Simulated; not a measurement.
Method: DFT PBE, scalar-relativistic, plane waves, PAW. Several structures of CdSb₃O were relaxed, and the powder pattern of one of them was computed from 10° to 70° in 2θ (λ = 1.5406 Å; lines under 1 % are left out).

Cu Kα1 powder pattern (kinematic, no thermal factors).
2θ (°) (relative intensity): 10.43 (8), 17.19 (100), 20.95 (7), 27.22 (3), 31.64 (64), 31.85 (48), 34.79 (70), 36.23 (37), 36.41 (56), 36.88 (49), 40.96 (60), 46.59 (16), 47.73 (48), 53.01 (10), 54.05 (2), 54.45 (10), 56.15 (5), 57.41 (19), 57.87 (12), 62.36 (29), 63.06 (10), 65.22 (6), 65.90 (23), 66.09 (7), 66.56 (2), 68.86 (4)

Question: Which structure gives it?
A.

```
Cd Sb O
1.0
     4.85549    0.00000    0.00000
     0.00000    4.85549    0.00000
     0.00000    0.00000    4.85549
Cd Sb O
1 3 1
Cartesian
  0.0000 0.0000 0.0000
  0.0000 2.4277 2.4277
  2.4277 0.0000 2.4277
  2.4277 2.4277 0.0000
  2.4277 2.4277 2.4277
```

B.

```
Cd Sb O
1.0
     3.26251    1.88361    3.17812
    -3.26251    1.88361    3.17812
     0.00000   -3.76722    3.17812
Cd Sb O
1 3 1
Cartesian
  0.0000 0.0000 0.0000
  0.0000 1.8836 3.1781
  -1.6313 -0.9418 3.1781
  1.6313 -0.9418 3.1781
  0.0000 0.0000 4.7672
```

C.

```
Cd Sb O
1.0
     5.95112    0.00000    0.00000
    -2.97556    5.15382    0.00000
     0.00000    0.00000    8.47575
Cd Sb O
2 6 2
Direct
  0.33333 0.66667 0.50000
  0.66667 0.33333 0.50000
  0.50000 0.00000 0.17807
  0.50000 0.50000 0.17807
  0.00000 0.50000 0.17807
  0.00000 0.50000 0.82193
  0.50000 0.50000 0.82193
  0.50000 0.00000 0.82193
  0.00000 0.00000 0.00000
  0.00000 0.00000 0.50000
```

Answer: C. Its strongest line, at 2θ = 17.19°, has d = λ/(2 sin θ) = 5.154 Å and is the (1 0 0) reflection of the conventional P6/mmm cell with a = 5.951 Å, c = 8.476 Å. The others have their strongest lines at 31.9° (A); 33.0° (B).

The cells needn't be stable.
